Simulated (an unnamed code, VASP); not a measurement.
# ReS2: VASP beside the unnamed code, part 2 of 2

One calculation is typed for both programs; each brings its own data sets. How far apart do they land? Of the first pair: The structure shown is the end of the unnamed-code relaxation below.

VASP 6.6.1 and the unnamed code.

So far. Step 4 (Comparison): The largest component of a force difference here is 41 meV/Å. Where the cell holds vacuum, a pressure given here is an average over it and none of the material.

## 7. VASP: single point, PBE, start cell, pair 2

Level of this step: PBE, no spin polarisation; plane waves and PAW (Re, S) (VASP).

The same cell, functional, mesh and smearing now go to VASP, with its own data sets.

Contents of INCAR:

```
SYSTEM = ReS2
PREC = Accurate
ENCUT = 520
EDIFF = 1E-06
NELM = 120
ISMEAR = 0
SIGMA = 0.1
LREAL = .FALSE.
ALGO = Normal
GGA = PE
NBANDS = 15
LASPH = .TRUE.
LORBIT = 11
LWAVE = .FALSE.
LCHARG = .FALSE.
ISIF = 2
LDIPOL = .TRUE.
IDIPOL = 3
DIPOL = 0.5 0.5 0.333
LVHAR = .TRUE.
GGA_COMPAT = .FALSE.
NELMDL = -8
KPAR = 2
```

Contents of POSCAR:

```
ReS2
1.0
    3.1700000000      0.0000000000      0.0000000000
   -1.5850000000      2.7453000000      0.0000000000
    0.0000000000      0.0000000000     30.0000000000
Re S
1 2
Direct
    0.3333333333      0.6666666667      0.3333333333
    0.6666666666      0.3333333334      0.3849999999
    0.6666666666      0.3333333334      0.2816666666
```

Contents of KPOINTS:

```
Automatic mesh
0
Gamma
15 15 1
0 0 0
```

Potentials, in the order of the species: Re and S (PBE family, release 64).

Started as:

```sh
mpirun -np 2 vasp_std
```

Numbers of over 12 decimals in the logs are rounded to 6 here.

Log:

```text
[... set-up lines as in an earlier step ...]
 entering main loop
       N       E                     dE             d eps       ncg     rms          rms(c)
DAV:   1     0.121392932998E+03    0.12139E+03   -0.62990E+03  1199   0.905E+02
DAV:   2    -0.107313786246E+02   -0.13212E+03   -0.12339E+03  1512   0.183E+02
DAV:   3    -0.223046581019E+02   -0.11573E+02   -0.11314E+02  1304   0.708E+01
DAV:   4    -0.226797837562E+02   -0.37513E+00   -0.36106E+00  1317   0.130E+01
[...]
DAV:  22    -0.213514373236E+02   -0.74841E-05   -0.31009E-07   846   0.446E-03    0.760E-04
DAV:  23    -0.213514434957E+02   -0.61721E-05   -0.22491E-07   783   0.814E-03    0.181E-03
DAV:  24    -0.213514440009E+02   -0.50515E-06   -0.45255E-08   839   0.353E-03
   1 F= -.21351444E+02 E0= -.21338494E+02  d E =-.258997E-01
```

Parts of OUTCAR (step 7):

```text
  Total        0.9290836      0.9290833      0.3323426      0.0000000      0.0000000      0.0000000
  in kB        5.7015778      5.7015756      2.0395120      0.0000000      0.0000000      0.0000000
  external PRESSURE =       4.4808885 kB  Pullay stress =       0.0000000 kB

 POSITION                                       TOTAL-FORCE (eV/Angst)
 -----------------------------------------------------------------------------------
     -0.00000      1.83020     10.00000         0.000000      0.000000      0.000000
      1.58500      0.91510     11.55000        -0.000000     -0.000000      0.117056
      1.58500      0.91510      8.45000        -0.000000     -0.000000     -0.117056
 -----------------------------------------------------------------------------------
    total drift:                                0.000000      0.000001      0.000076

  FREE ENERGIE OF THE ION-ELECTRON SYSTEM (eV)
  ---------------------------------------------------
  free  energy   TOTEN  =       -21.3514440009 eV

  energy  without entropy=      -21.3255442790  energy(sigma->0) =      -21.33849414

[... 3 further parts left out ...]
[key lines of the parts left out:]
E-fermi :  -1.6986
```

The run ends at a pressure of 0.45 GPa, with forces up to 0.12 eV/Å.

## 8. Side by side

What differs besides the data sets and the points named for the pairs above, as far as they apply: the data sets hold 27 valence electrons in the unnamed code (on its default PAW (the set named soft_2) files) and 19 in VASP; the unnamed code takes its cutoff from its data sets, VASP runs at 520 eV. Total energies have different zeros and are not compared.

Forces (eV/Å; atoms numbered as in POSCAR):

| atom | unnamed code x, y, z | VASP x, y, z |
| --- | --- | --- |
| Re1 | 0.000, 0.000, 0.000 | 0.000, 0.000, 0.000 |
| S2 | 0.000, 0.000, 0.089 | 0.000, 0.000, 0.117 |
| S3 | 0.000, 0.000, -0.089 | 0.000, 0.000, -0.117 |

The forces differ by 13 meV/Å r.m.s., which is 24.1 % of the r.m.s. force of 0.055 eV/Å (both taken over all components). Where the cell holds vacuum, a pressure given here is an average over it and none of the material.

## 9. The unnamed code: relaxation, PBE

This run makes the geometry at which the two programs are then compared.

The structure compared here is the end of the unnamed-code relaxation.

This is the run of step 6 again, met here at its other cell.

## 10. VASP: single point, PBE, relaxed cell, pair 3

The same cell, functional, mesh and smearing now go to VASP, with its own data sets.

INCAR is that of step 7.

Contents of POSCAR:

```
ReS2
1.0
    3.3128013483      0.0000000000      0.0000000000
   -1.6564006741      2.8689701253      0.0000000000
    0.0000000000      0.0000000000     30.0000000000
Re S
1 2
Direct
    0.3333333333      0.6666666667      0.3333333333
    0.6666666666      0.3333333334      0.3814202624
    0.6666666666      0.3333333334      0.2852464041
```

KPOINTS is that of step 7.

Started as:

```sh
mpirun -np 2 vasp_std
```

Log:

```text
[... set-up lines as in an earlier step ...]
 entering main loop
       N       E                     dE             d eps       ncg     rms          rms(c)
DAV:   1     0.122119880965E+03    0.12212E+03   -0.60105E+03  1207   0.888E+02
DAV:   2    -0.973729025725E+01   -0.13186E+03   -0.12171E+03  1495   0.179E+02
DAV:   3    -0.222496973730E+02   -0.12512E+02   -0.12314E+02  1349   0.744E+01
DAV:   4    -0.226098977310E+02   -0.36020E+00   -0.35454E+00  1281   0.133E+01
[...]
DAV:  24    -0.214452736362E+02   -0.12582E-05   -0.39524E-08   839   0.464E-03    0.366E-04
DAV:  25    -0.214452759879E+02   -0.23517E-05   -0.67205E-08   797   0.275E-03    0.627E-04
DAV:  26    -0.214452767781E+02   -0.79020E-06   -0.21701E-08   790   0.259E-03
   1 F= -.21445277E+02 E0= -.21439606E+02  d E =-.113414E-01
```

Hardware: 2 MPI ranks of Intel Xeon Platinum 8488C (Sapphire Rapids), shared host.

Parts of OUTCAR (step 10):

```text
  Total        0.1243394      0.1243394      0.0872057      0.0000000      0.0000000      0.0000000
  in kB        0.6986772      0.6986772      0.4900186      0.0000000      0.0000000      0.0000000
  external PRESSURE =       0.6291244 kB  Pullay stress =       0.0000000 kB

 POSITION                                       TOTAL-FORCE (eV/Angst)
 -----------------------------------------------------------------------------------
     -0.00000      1.91265     10.00000        -0.000000      0.000000      0.000000
      1.65640      0.95632     11.44261         0.000000     -0.000000      0.040617
      1.65640      0.95632      8.55739        -0.000000     -0.000000     -0.040617
 -----------------------------------------------------------------------------------
    total drift:                                0.000000     -0.000000      0.000009

  FREE ENERGIE OF THE ION-ELECTRON SYSTEM (eV)
  ---------------------------------------------------
  free  energy   TOTEN  =       -21.4452767781 eV

  energy  without entropy=      -21.4339354180  energy(sigma->0) =      -21.43960610

[... 1 part as in an earlier step ...]

[... 2 further parts left out ...]
[key lines of the parts left out:]
E-fermi :  -1.9540
```

The run ends at a pressure of 0.06 GPa, with forces up to 0.041 eV/Å.

## 11. Comparison

What differs besides the data sets and the points named for the pairs above, as far as they apply: the data sets hold 27 valence electrons in the unnamed code (on its default PAW (the set named soft_2) files) and 19 in VASP. Total energies have different zeros and are not compared.

The largest component of a force difference here is 41 meV/Å. Where the cell holds vacuum, a pressure given here is an average over it and none of the material.

## 12. What came out

| Item | Value |
| --- | --- |
| r.m.s. force difference (single point, PBE, relaxed cell, pair 1) | 19 meV/Å |
| r.m.s. force difference (single point, PBE, start cell, pair 2) | 13 meV/Å |
| r.m.s. force difference (single point, PBE, relaxed cell, pair 3) | 19 meV/Å |

The r.m.s. force difference is 19 meV/Å (single point, PBE, relaxed cell, pair 3), beyond the 12 meV/Å picked in this series as the mark of a large difference. The data sets hold unlike numbers of valence electrons (27 in the unnamed code and 19 in VASP), so part of the differences may come from the potentials. Single point, PBE, relaxed cell, pair 1, VASP with the data sets Re_sv_GW and S and a cutoff of 420 eV: r.m.s. force difference goes from 19 to 7.6 meV/Å. What causes the difference of the single point, PBE, start cell, pair 2 pair stays open here. What causes the difference of the single point, PBE, relaxed cell, pair 3 pair stays open here. 3 further pairs of this series are not shown here. Such differences can come from data sets, numerical settings and the points named under the comparisons, not from the functional's error against experiment.

[Lines on the potential files, build, host, timing and source positions are cut from VASP's logs without a mark.]

[Logs are printed without paths, hosts, clocks, repeated set-up lines and the standing remarks that a program may print on its own settings, such as how far it seeks lower states.]

[Hosts, paths, dates, database ids (printed as entryN), source tags and the programs' standing remarks are cut or masked in the printed files.]

[VASP runs that did not converge can be left out without a line of their own.]
